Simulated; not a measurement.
Here is an unrelaxed guess for HfAl₃N₄.

```yaml
crystal:
  lattice:
    - [3.36361, 0.00000, 0.00000]
    - [0.00000, 3.36361, 0.00000]
    - [0.00000, 0.00000, 9.51373]
  atoms:
    - { symbol: Hf, position: [0.50000, 0.50000, 0.50000] }
    - { symbol: Al, position: [0.00000, 0.00000, 0.75000] }
    - { symbol: Al, position: [0.50000, 0.50000, 0.00000] }
    - { symbol: Al, position: [0.00000, 0.00000, 0.25000] }
    - { symbol: N, position: [0.00000, 0.00000, 0.00000] }
    - { symbol: N, position: [0.50000, 0.50000, 0.25000] }
    - { symbol: N, position: [0.00000, 0.00000, 0.50000] }
    - { symbol: N, position: [0.50000, 0.50000, 0.75000] }
```

Theory: DFT PBE, scalar-relativistic, plane waves, PAW. Settings: cutoff 420 eV, Γ-centred mesh 6×6×2 on the computed 8-atom cell, Gaussian smearing of 0.10 eV; no spin polarisation.

Formation energies are uncorrected and refer to the elements' standard structures at the same level (N₂ as a molecule).

**Question.** What does a single point on this coarse mesh give?

**Answer.** The pressure is -36.1 GPa (the mean over three directions, positive in compression), the largest force is 0.85 eV/Å, and the energy is −0.46 eV/atom against the elements. The shortest distance is 2.38 Å.

**Question.** How much does it gain on relaxing, and where does it end?

**Answer.** Relaxing gains about 0.63 eV/atom (the start's value is from the coarse mesh, so the gain is rough) in 14 ionic steps and ends at −1.10 eV/atom on the finer mesh. The symmetry stays P4/mmm (No. 123). The volume per atom shrinks by 28.5 %, from 13.5 to 9.6 Å³. The shortest distance goes from 2.38 Å (Al–N and Hf–N) to 1.96 Å (Al–N). Conventional cell: a = 3.015 Å, c = 8.470 Å. Around Hf lie 4 N at 2.13 Å, 2 N at 2.27 Å, 4 Hf at 3.01 Å and 8 Al at 3.10 Å; Al on a site of symmetry 4mm has 1 N at 1.99 Å, 5 N at 2.13–2.25 Å, 8 Al at 2.91–3.01 Å and 4 Hf at 3.10 Å; N on a site of symmetry 4/mmm has 2 Al at 1.99 Å and 4 Al at 2.13 Å; 3 more sites not described.

The last run used a 12×12×6 mesh (in the run's order of axes) for its 8-atom cell and Gaussian smearing of 0.10 eV. These runs have no spin–orbit coupling, which can matter for Hf. The relaxation can't lower the symmetry of the start. Symmetry constrained the relaxation, so the result can be a saddle point. Another cell of HfAl3N4 relaxed alike, in P-4m2, lies 84 meV/atom lower, so this cell isn't the stable form at this level.

Wall times with 8 atoms in the input, where recorded: PBE single point, 4.8 s; PBE cell relaxation (3 runs), 50 s to 1.8 min each. They ran on one thread of Intel Xeon Platinum 8259CL (Skylake/Cascade Lake). Launch command: `dft run input.yaml --threads 1 --pin off --max-ram 2560MiB --backend cpu --events-out ev --progress --plain --runs-dir out`. Each time covers all that its run computed. The hosts were shared, and the program was a development build.
